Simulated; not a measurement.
System: CsTiCl$_{3}$, a cell derived from the structure in space group 194 by a strain and random displacements, 10 atoms in the cell.

The calculation used PBE, all-electron LAPW, scalar-relativistic with a first-order correction to Dirac's equation for the inner shells, point nucleus.

k-mesh 2×2×2 Γ-centred; Fermi–Dirac smearing of 0.15 eV; no spin polarisation; no spin–orbit coupling.

```yaml
crystal:
  lattice:
    - [-0.01500, -0.02240, 5.94232]
    - [7.57781, -0.01509, -0.01874]
    - [-3.80197, 6.35416, -0.01487]
  atoms:
    - { symbol: Cs, position: [0.91548, 0.20925, 0.89358] }
    - { symbol: Cs, position: [0.43048, 0.88794, 0.21556] }
    - { symbol: Ti, position: [0.18571, 0.56493, 0.56370] }
    - { symbol: Ti, position: [0.66865, 0.56139, 0.57561] }
    - { symbol: Cl, position: [0.42213, 0.38951, 0.23524] }
    - { symbol: Cl, position: [0.92230, 0.71805, 0.40545] }
    - { symbol: Cl, position: [0.92119, 0.23638, 0.39107] }
    - { symbol: Cl, position: [0.43521, 0.88139, 0.72718] }
    - { symbol: Cl, position: [0.92740, 0.72254, 0.87573] }
    - { symbol: Cl, position: [0.41913, 0.38975, 0.71727] }
```
Lattice in Å, positions in fractions of it.

Question: Would the cell expand or shrink if it were free to relax?

Answer: The pressure is -0.69 GPa, so at these settings the cell is stretched and would shrink.

Question: Which atom feels the largest force? Give all forces.

Answer: Ti4, 1.140 eV/Å.

```tsv
atom	Fx (eV/Å)	Fy (eV/Å)	Fz (eV/Å)
Cs1	0.147	-0.002	0.059
Cs2	-0.047	0.121	-0.032
Ti3	-0.231	-0.270	0.689
Ti4	-0.037	-0.718	-0.885
Cl5	0.087	0.372	0.051
Cl6	-0.330	0.125	0.044
Cl7	0.391	0.359	0.030
Cl8	-0.154	-0.123	-0.131
Cl9	-0.117	0.200	0.161
Cl10	0.290	-0.065	0.014
```

The k-mesh is coarse, so these values belong to this mesh and can lie far from the converged ones. Spin polarisation is left out, and a magnetic state may lie lower.
